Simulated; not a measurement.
**Polymorphs and borrowed structures of BaTl2I4**

BaTl2I4 was placed in 7 structures, borrowed from other compounds or built from prototypes, and relaxed with PBEsol and then r2SCAN+rVV10, symmetry kept. Energies are static, from a final single point; gaps are the least over its mesh and special points. Computed values alone, no measurements; non-magnetic cells, some hypothetical.

```json
{"start": "NaMn2O4 type (No. 2)", "ends in": "P2/m", "volume (Å³/atom)": "46.65", "energy, r2SCAN+rVV10 (meV/atom)": "11", "gap, r2SCAN+rVV10 (eV)": "2.84", "shaken (PBEsol)": "returns (7 atoms)"}
{"start": "SrAl2Te4 type (No. 97)", "ends in": "I4/mmm", "volume (Å³/atom)": "40.86", "energy, r2SCAN+rVV10 (meV/atom)": "0", "gap, r2SCAN+rVV10 (eV)": "1.90", "shaken (PBEsol)": "returns (7 atoms)"}
{"start": "MnGa2S4 type (No. 82)", "ends in": "I-4", "volume (Å³/atom)": "43.42", "energy, r2SCAN+rVV10 (meV/atom)": "83", "gap, r2SCAN+rVV10 (eV)": "2.17", "shaken (PBEsol)": "falls 74 meV"}
{"start": "CdGa2S4 type (No. 82)", "ends in": "I-4", "volume (Å³/atom)": "43.39", "energy, r2SCAN+rVV10 (meV/atom)": "83", "gap, r2SCAN+rVV10 (eV)": "2.17", "shaken (PBEsol)": "falls 74 meV"}
{"start": "MgIn2Se4 type (No. 166)", "ends in": "R-3m", "volume (Å³/atom)": "49.46", "energy, r2SCAN+rVV10 (meV/atom)": "31", "gap, r2SCAN+rVV10 (eV)": "3.32", "shaken (PBEsol)": "returns (7 atoms)"}
{"start": "CaY2Te4 type (No. 10)", "ends in": "P2/m", "volume (Å³/atom)": "46.63", "energy, r2SCAN+rVV10 (meV/atom)": "11", "gap, r2SCAN+rVV10 (eV)": "2.83", "shaken (PBEsol)": "returns (7 atoms)"}
{"start": "ScTi2Ga4 type (No. 139)", "ends in": "I4/mmm", "volume (Å³/atom)": "43.69", "energy, r2SCAN+rVV10 (meV/atom)": "108", "gap, r2SCAN+rVV10 (eV)": "1.71", "shaken (PBEsol)": "falls 99 meV"}
```
Energies count from the lowest cell; the last column tells what a randomly displaced small cell does when relaxed without symmetry, which tests only the distortions that fit it.

Of the symmetric cells the lowest is the one started from SrAl2Te4 type (No. 97), which ends in I4/mmm (No. 139), 11 meV an atom below the next (CaY2Te4 type (No. 10)). With PBEsol some shaken cells land within 15 meV an atom of the lowest symmetric one. Other structures, not tried here, could lie lower.

The start from NaMn2O4 type (No. 2) relaxes into the same structure as CaY2Te4 type (No. 10). The start from CdGa2S4 type (No. 82) relaxes into the same structure as MnGa2S4 type (No. 82). The cells shaken are PBEsol's, whose volumes can differ from those tabled by ten per cent. The falls are PBEsol's, in meV an atom on the shaken cell's own mesh; a cell that falls isn't a minimum, and its place in the table may change once it distorts.

The cells in order of energy (the first three):
- SrAl2Te4 type (No. 97): I4/mmm, 40.86 Å³ an atom. Ba has 8 I at 3.59 Å; Tl has 8 I at 3.59–3.60 Å; I has 4 Tl at 3.59–3.60 Å and 2 Ba at 3.59 Å.
- CaY2Te4 type (No. 10): P2/m, 46.63 Å³ an atom. Ba is surrounded by 6 I at 3.37–3.46 Å; Tl is surrounded by 6 I at 3.41–3.51 Å; Tl is surrounded by 6 I at 3.48–3.54 Å; I is surrounded by 2 Ba at 3.46 Å and 3 Tl at 3.51–3.54 Å; I is surrounded by 1 Ba at 3.37 Å and 3 Tl at 3.41–3.48 Å.
- MgIn2Se4 type (No. 166): R-3m, 49.46 Å³ an atom. Ba is surrounded by 8 I at 3.55–3.70 Å; Tl is surrounded by 5 I at 3.27–3.65 Å; I is surrounded by 4 Tl at 3.44–3.65 Å and 1 Ba at 3.70 Å; I is surrounded by 1 Tl at 3.27 Å and 3 Ba at 3.55 Å.

The lowest symmetric cell:
```yaml
crystal:
  lattice:
    - [-4.17619, 4.17619, 4.09974]
    - [4.17619, -4.17619, 4.09974]
    - [4.17619, 4.17619, -4.09974]
  atoms:
    - { symbol: Ba, position: [0.00000, 0.00000, 0.00000] }
    - { symbol: Tl, position: [0.00000, 0.50000, 0.50000] }
    - { symbol: Tl, position: [0.50000, 0.00000, 0.50000] }
    - { symbol: I, position: [0.00011, 0.99989, 0.50000] }
    - { symbol: I, position: [0.50011, 0.00011, 0.00022] }
    - { symbol: I, position: [0.99989, 0.49989, 0.99978] }
    - { symbol: I, position: [0.49989, 0.50011, 0.50000] }
```

Spin-orbit coupling is left out; in compounds of Pb, Bi, Tl or Hg it can lower a gap by up to about 1 eV, split its edges or invert the bands.

Wall times with 7 atoms in the input: r2SCAN+rVV10 single point (7 runs), 32 to 59 s each; r2SCAN+rVV10 relaxation (7 runs), 46 s to 5.3 min each; PBEsol relaxation (14 runs), 24 s to 5.7 min each. They ran on 4 threads of Arm Neoverse V1 or Arm Neoverse V2. Launch command: `dft run input.yaml --threads 4 --pin off --max-ram 4608MiB --backend cpu --events-out ev --progress --plain --runs-dir out`. The times give a sense of scale, and aren't a controlled comparison. The hosts were shared, so the times are rough. The program was a development build.
